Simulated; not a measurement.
Method: DFT PBE, scalar-relativistic, plane waves, PAW. The screen uses 420 eV, coarse Γ-centred meshes (up to 0.6 Å⁻¹ on the start cell), Gaussian smearing of 0.2 eV, tolerances of 0.08 eV/Å and 0.8 GPa and 16 steps at most, with the symmetry of each start kept. Magnetic atoms start with parallel moments. Energies are free energies per atom, good to about 0.1 eV/atom between metallic cells, end volumes are rough, and groups of ends are read at 0.1 Å.

Two unrelaxed guesses for MnNbB3:

Cell 1.

```
Mn Nb B
1.0
     3.68074    0.00000    0.00000
    -1.84037    3.18762    0.00000
     0.00000    0.00000    4.89234
Mn Nb B
1 1 3
Direct
  0.00000 0.00000 0.50000
  0.00000 0.00000 0.00000
  0.50000 0.00000 0.00000
  0.00000 0.50000 0.00000
  0.50000 0.50000 0.00000
```

Cell 2.

```
Mn Nb B
1.0
     1.93721   -3.40327    0.00000
     1.93721    3.40327    0.00000
     0.00000    0.00000    4.89114
Mn Nb B
1 1 3
Direct
  0.00000 0.00000 0.00000
  0.00000 0.00000 0.50000
  0.00000 0.50000 0.50000
  0.50000 0.00000 0.50000
  0.50000 0.50000 0.50000
```

Task: Compare their energies before and after the relaxation.

Result: As given, cell 2 is lower by 0.87 eV/atom. Relaxed, both fall into the same structure. Cell 1 goes from P6/mmm at 11.5 Å³/atom to P6/mmm at 17.3 Å³/atom and gains 1.61 eV/atom. Cell 2 goes from Cmmm at 12.9 Å³/atom to P6/mmm at 17.4 Å³/atom and gains 0.74 eV/atom. The closest pair in cell 1 goes from Nb–B and B–B at 1.84 Å to Nb–B and B–B at 2.21 Å. The closest pair in cell 2 goes from Nb–B and B–B at 1.94 Å to Nb–B and B–B at 2.22 Å. At the end, in cell 1: Mn is surrounded by 2 Nb at 2.56 Å; Nb has 6 B at 2.21 Å and 2 Mn at 2.56 Å; B is surrounded by 2 Nb at 2.21 Å and 4 B at 2.21 Å. The lowest end among all the guesses of this search lies 1.40 eV/atom under the better of the two.

Other magnetic orders may lie lower.

Cost: of two of the runs behind this (PBE cell relaxation; inputs of 5 atoms), the shorter took 28 s of wall time and the longer 37 s, on one thread of Intel Xeon at 2.7 GHz. Launch command: `dft run input.yaml --threads 1 --pin off --max-ram 2560MiB --backend cpu --events-out ev --progress --plain --runs-dir out`. The hosts were shared, and the program was a development build.
